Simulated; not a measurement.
**Structure types of GaSb compared at 82 GPa**

Structure types of GaSb are relaxed in primitive cells with their symmetry kept at 82 GPa, on PAW files; LAPW relaxes the small cells further and takes the PAW cell for the others (marked *). The enthalpy is E + pV at zero temperature, without zero-point motion. Only the types listed were tried, and differences under about 5 meV/atom are mesh noise. The real phase may be another.

All numbers are PBE results (scalar-relativistic) from the program, with Fermi–Dirac smearing of 0.1 eV, no spin polarisation. Methods: LAPW: all electrons, basis error target 0.5 meV/atom; PAW: frozen-core files, cutoff 420 eV.

k meshes: rocksalt 14×14×14, CsCl 14×14×14, zincblende 13×13×13, wurtzite 10×10×5, NiAs 11×11×6.

Spin–orbit coupling is left out, which matters for the heavy atoms.

Q: Which type is lowest in enthalpy, and by how much?

A: CsCl, 306 meV/atom below distorted NiAs. The whole table:

| start type | ends as | a, b, c (Å) | V (Å³/atom) | H − H(lowest), LAPW (meV/atom) | same, PAW |
| --- | --- | --- | --- | --- | --- |
| rocksalt | rocksalt, Fm-3m | 4.945, 4.945, 4.945 | 15.12 | 337.2 | 337.3 |
| CsCl | CsCl, Pm-3m | 3.063, 3.063, 3.063 | 14.37 | 0.0 | 0.0 |
| zincblende | zincblende, F-43m | 5.203, 5.203, 5.203 | 17.61 | 1838.7 | 1840.3 |
| wurtzite* | distorted wurtzite, P6_3mc | 2.712, 2.712, 9.337 | 14.87 | 418.9 | 419.7 |
| NiAs* | distorted NiAs, P6_3/mmc | 3.205, 3.205, 6.705 | 14.91 | 305.7 | 305.8 |

Q: Split the lead of CsCl over distorted NiAs into energy and pV.

A: For distorted NiAs less CsCl: ΔE = +31.5 meV/atom, and p·ΔV = 82 GPa × +0.5358 Å³ × 6.242 meV/(GPa·Å³) = +274.2 meV/atom, together 305.7 meV/atom. CsCl wins on both counts.

Time and hardware: 10 timed runs behind this (inputs of 2 to 4 atoms) took 6.6 s to 2.2 min of wall time each (median 42 s), on one thread of Intel Xeon 6975P-C (Granite Rapids). Launch command: `dft run input.yaml --threads 1 --pin off --max-ram 3584MiB --backend cpu --events-out ev --progress --plain --runs-dir out`. The hosts were shared, and the program was a development build.
